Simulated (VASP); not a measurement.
# NiO: spin spirals

NiO, Fm-3m (no. 225), 2 atoms in the cell. PBE, DFT+U, spin spirals by the generalised Bloch condition; PAW potentials Ni, O (PBE set).

Cutoff of each spinor part (eV): 350; U: 5 eV on Ni d; LDAUTYPE: 2.

## Input

INCAR.step1:
```
PREC = Accurate
ENCUT = 450
EDIFF = 1E-7
NELM = 200
ALGO = Normal
ISMEAR = 0
SIGMA = 0.05
LREAL = False
LASPH = True
LMAXMIX = 4
LWAVE = False
LCHARG = False
GGA = PE
ENINI = 350
LNONCOLLINEAR = True
ISYM = -1
GGA_COMPAT = False
MAGMOM = 2 0 0 0 0 0
LSPIRAL = True
LZEROZ = True
I_CONSTRAINED_M = 1
LAMBDA = 0.0
M_CONSTR = 2 0 0 0 0 0
RWIGS = 1.36 0.72
NBANDS = 30
LDAU = True
LDAUTYPE = 2
LDAUL = 2 -1
LDAUU = 5 0
LDAUJ = 0 0
LDAUPRINT = 1
QSPIRAL = 0 0 0
```

INCAR.step2, as INCAR.step1 but for:
```
- QSPIRAL = 0 0 0
+ QSPIRAL = 0 0 -0.0625
```

INCAR.step3 to INCAR.step9 change the same tag again: QSPIRAL = 0 0 -0.125, 0 0 -0.1875, 0 0 -0.25, 0 0 -0.3125, 0 0 -0.375, 0 0 -0.4375, 0 0 -0.5.

INCAR.step10:
```
PREC = Accurate
ENCUT = 350
EDIFF = 1E-7
NELM = 200
ALGO = Normal
ISMEAR = 0
SIGMA = 0.05
LREAL = False
LASPH = True
LMAXMIX = 4
LORBIT = 11
LWAVE = False
LCHARG = False
GGA = PE
ISPIN = 2
GGA_COMPAT = False
LDAU = True
LDAUTYPE = 2
LDAUL = 2 -1
LDAUU = 5 0
LDAUJ = 0 0
LDAUPRINT = 1
MAGMOM = 2 2 0 0
```

INCAR.step11, as INCAR.step10 but for:
```
- MAGMOM = 2 2 0 0
+ MAGMOM = 2 -2 0 0
```

KPOINTS.step1:
```
k-points
0
Gamma
  8 8 8
```

KPOINTS.step10:
```
k-points
0
Gamma
  10 10 10
```

POSCAR.step1:
```
NiO
1.0
    0.0000000000      2.0859016414      2.0859016414
    2.0859016414      0.0000000000      2.0859016414
    2.0859016414      2.0859016414      0.0000000000
Ni O
1 1
Direct
    0.0000000000      0.0000000000      0.0000000000
    0.5000000000      0.5000000000      0.5000000000
```

POSCAR.step10:
```
NiO
1.0
    0.0000000000      2.0859016414      2.0859016414
    2.0859016414      0.0000000000      2.0859016414
    4.1718032828      2.0859016414     -2.0859016414
Ni O
2 2
Direct
    0.0000000000      0.0000000000      0.0000000000
    0.5000000000      0.0000000000      0.5000000000
    0.7500000000      0.5000000000      0.2500000000
    0.2500000000      0.5000000000      0.7500000000
```

Commands (each step's output is kept before the next begins):
```
cat potpaw_PBE.64/Ni/POTCAR potpaw_PBE.64/O/POTCAR > POTCAR
cp INCAR.step1 INCAR
cp KPOINTS.step1 KPOINTS
cp POSCAR.step1 POSCAR
mpirun -np 8 vasp_ncl > vasp.out
rm WAVECAR CHG
cp INCAR.step2 INCAR
mpirun -np 8 vasp_ncl > vasp.out
rm WAVECAR CHG
cp INCAR.step3 INCAR
mpirun -np 8 vasp_ncl > vasp.out
rm WAVECAR CHG
cp INCAR.step4 INCAR
mpirun -np 8 vasp_ncl > vasp.out
rm WAVECAR CHG
cp INCAR.step5 INCAR
mpirun -np 8 vasp_ncl > vasp.out
rm WAVECAR CHG
cp INCAR.step6 INCAR
mpirun -np 8 vasp_ncl > vasp.out
rm WAVECAR CHG
cp INCAR.step7 INCAR
mpirun -np 8 vasp_ncl > vasp.out
rm WAVECAR CHG
cp INCAR.step8 INCAR
mpirun -np 8 vasp_ncl > vasp.out
rm WAVECAR CHG
cp INCAR.step9 INCAR
mpirun -np 8 vasp_ncl > vasp.out
rm WAVECAR CHG
cp INCAR.step10 INCAR
cp KPOINTS.step10 KPOINTS
cp POSCAR.step10 POSCAR
mpirun -np 8 vasp_std > vasp.out
rm WAVECAR CHG
cp INCAR.step11 INCAR
mpirun -np 8 vasp_std > vasp.out
```

## Result

- Lowest energy against q = 0 (meV per cell): -102.6

Spin spirals:

| q (reciprocal lattice) | length of q (1/Å) | Energy (meV per cell) | Moment (muB) |
|---|---|---|---|
| 0.000 0.000 0.000 | 0.000 | 0.0 | 1.79 |
| 0.000 0.000 -0.062 | 0.163 | -7.2 | 1.78 |
| 0.000 0.000 -0.125 | 0.326 | -19.1 | 1.77 |
| 0.000 0.000 -0.188 | 0.489 | -36.3 | 1.75 |
| 0.000 0.000 -0.250 | 0.652 | -52.9 | 1.73 |
| 0.000 0.000 -0.312 | 0.815 | -74.6 | 1.71 |
| 0.000 0.000 -0.375 | 0.978 | -90.3 | 1.69 |
| 0.000 0.000 -0.438 | 1.141 | -101.0 | 1.68 |
| 0.000 0.000 -0.500 | 1.304 | -102.6 | 1.67 |

DFT+U with 5 eV on Ni d.

The last spiral has the same order as an antiparallel doubled cell, which lies -102.8 meV per cell from the parallel one; the spiral differs from that by 0.2 meV.

Limits: the cutoff lies under the usual one of these potentials, so the numbers hold a basis-set error; these are results with U (5 eV on Ni d).

VASP 6.6.1 took 824 s on 8 cores (Intel Xeon 6975P-C (Granite Rapids)), a shared host.
